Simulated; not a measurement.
An ordered 4-atom cell of AlGaAs2 on the zincblende lattice (P-4m2) was put through the program (plane waves). Cell and atoms come from a relaxation with r2SCAN.

The cell:
```cif
data_structure
_symmetry_space_group_name_H-M 'P 1'
_symmetry_Int_Tables_number 1
_cell_length_a 4.0155
_cell_length_b 4.0155
_cell_length_c 5.6623
_cell_angle_alpha 90.000
_cell_angle_beta 90.000
_cell_angle_gamma 90.000
_cell_volume 91.30
loop_
_atom_site_label
_atom_site_type_symbol
_atom_site_fract_x
_atom_site_fract_y
_atom_site_fract_z
_atom_site_occupancy
Al1 Al 0.00000 0.00000 0.00000 1
As1 As 0.00000 0.50000 0.24927 1
Ga1 Ga 0.50000 0.50000 0.50000 1
As2 As 0.50000 0.00000 0.75073 1
```

Output, abridged:
```
Pseudopotential: Al, paw, valence charge 3, recommended cutoff 500 eV
Pseudopotential: As, paw, valence charge 15, recommended cutoff 500 eV
Pseudopotential: Ga, paw, valence charge 13, recommended cutoff 500 eV
Crystal: 4 atoms, lattice volume = 91.301 Å³
Basis set: ecut = 500 eV, 2341 PW (Γ)
Bands: 28, of which v1, the nominal top of the filled ones, is band 23 counted from 1 (22 counted from 0)
Symmetry: 8 space group operations
k-points: 56 of 144 (irreducible under 2 space group operations, time reversal used)
preconditioner: auto → Resta (q_TF=auto, 2.434 Å⁻¹)  ε∞=3.2  [insulator: Δε(μ)=1.417 eV  ℏωp=19.8 eV]
SCF 1 converged in 10 iterations: F = -14061.975540 eV  dr2 = 9.30e-12
SCF 1 converged in 5 iterations: F = -14061.966353 eV  dr2 = 1.15e-8
SCF converged after 10 iterations
Free energy (F): -14061.975540 eV
Fermi energy:    6.933290 eV
--- Dielectric response (ions clamped): 3 representative field directions + reference, inside a basis on a mesh of 384 k-points ---
  ε∞ (high-frequency dielectric tensor):
        9.762096     0.000000     0.000000
        0.000000     9.762096     0.000000
        0.000000     0.000000     9.714008
  Born effective charges Z* (e; rows j = field, columns β = displacement):
    site 0:
         2.02661    0.00000    0.00000
         0.00000    2.02661    0.00000
         0.00000    0.00000    2.18707
    site 1:
        -2.19605    0.00000    0.00000
         0.00000   -2.10750    0.00000
         0.00000    0.00000   -2.18507
    site 2:
         2.27694    0.00000    0.00000
         0.00000    2.27694    0.00000
         0.00000    0.00000    2.18306
    site 3:
        -2.10750    0.00000    0.00000
         0.00000   -2.19605    0.00000
         0.00000    0.00000   -2.18507
  ε∞ is read to err by 5.0e-2, Z* by 2.8e-2 e
```

Problem. What input produced it? Give the YAML.

Solution.
```yaml
crystal:
  # lattice and atoms as above
kpoints:
  mp_grid: { grid: [6, 6, 4] }
hamiltonian:
  xc: r2scan
scf:
  occupations: { method: fixed }
dielectric: {}
```
The cutoff of 500 eV is the one that these potentials recommend for a meta-GGA. There is no exchange loop, so no exact exchange. A response with clamped ions alone is the dielectric block. Close relatives of this functional can't be ruled out from these lines alone. This is the file that was run; thresholds and some counts can't be read off the log exactly.

The cell comes from a prototype generator: it can be a known phase or a hypothetical one. Spin polarisation is off.

Timing: 4 timed runs behind this (inputs of 4 atoms) took 7.9 s to 2 min of wall time each, on 2 threads (processor not recorded). Among them: r2SCAN relaxation, 26 s. The program was a development build.
